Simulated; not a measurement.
Computed with DFT PBE, scalar-relativistic, plane waves, PAW. Settings: cutoff 420 eV, Γ-centred meshes spaced at most about 0.3 Å⁻¹, and about 0.25 Å⁻¹ or finer for metals (2π included), Gaussian smearing. Cells run with spin keep no moment; the others have no spin polarisation.

All energies are static (0 K, no zero-point motion).

Compare these two cells of Ni3RuN3, each relaxed at this level.

A.

```yaml
crystal:
  lattice:
    - [5.43770, 0.00000, 0.00000]
    - [-2.71885, 4.70919, 0.00000]
    - [0.00000, 0.00000, 3.52674]
  atoms:
    - { symbol: Ni, position: [0.33407, 0.00000, 0.00000] }
    - { symbol: Ni, position: [0.00000, 0.33407, 0.00000] }
    - { symbol: Ni, position: [0.66593, 0.66593, 0.00000] }
    - { symbol: Ru, position: [0.00000, 0.00000, 0.50000] }
    - { symbol: N, position: [0.34573, 0.00000, 0.50000] }
    - { symbol: N, position: [0.00000, 0.34573, 0.50000] }
    - { symbol: N, position: [0.65428, 0.65428, 0.50000] }
```

B.

```yaml
crystal:
  lattice:
    - [2.88489, 0.00000, 0.00000]
    - [0.00000, 2.88489, 0.00000]
    - [0.00000, 0.00000, 7.83549]
  atoms:
    - { symbol: Ni, position: [0.50000, 0.50000, 0.26327] }
    - { symbol: Ni, position: [0.50000, 0.50000, 0.73673] }
    - { symbol: Ni, position: [0.00000, 0.00000, 0.00000] }
    - { symbol: Ru, position: [0.00000, 0.00000, 0.50000] }
    - { symbol: N, position: [0.00000, 0.00000, 0.25283] }
    - { symbol: N, position: [0.00000, 0.00000, 0.74717] }
    - { symbol: N, position: [0.50000, 0.50000, 0.00000] }
```

Question: Which would you expect to be lower, and how large is the difference?

Answer: B is lower, by 9 meV/atom. A has space group P-62m (No. 189), 12.9 Å³/atom and no gap on its mesh; B has space group P4/mmm (No. 123), 9.3 Å³/atom and no gap. Counting N atoms around Ni and Ru (those within 1.25 times the shortest such distance or 1.15 times the sum of covalent radii; a slash parts the counts of unlike sites), A has Ni 2, Ru 3 and B has Ni 5/6, Ru 2. The denser one is the lower, and pressure would at first widen the difference. Even the lower one lies +0.51 eV/atom against the reference forms of the elements (uncorrected), so neither is stable at this level. In A, Ni is surrounded by 2 N at 1.76 Å and 2 Ru at 2.53 Å; Ru has 3 N at 1.88 Å and 6 Ni at 2.53 Å; around N lie 2 Ni at 1.76 Å and 1 Ru at 1.88 Å. In B, Ni on a site of symmetry 4mm is surrounded by 5 N at 2.04–2.06 Å and 4 Ru at 2.76 Å; Ru has 2 N at 1.94 Å and 8 Ni at 2.76 Å; around N on a site of symmetry 4mm lie 1 Ru at 1.94 Å and 5 Ni at 1.98–2.04 Å; 2 more sites not described. Both come from invented guesses. The lowest form computed isn't among them: it has space group P4mm (No. 99), 10.3 Å³/atom and lies 135 meV/atom below the best shown.

For metals, differences of a few meV/atom aren't resolved. A magnetic state wasn't ruled out in cells without spin, among them P-62m. Cells relaxed within their symmetry can be saddle points. Some candidate types were left out of the draw beforehand, so a known form may be missing.
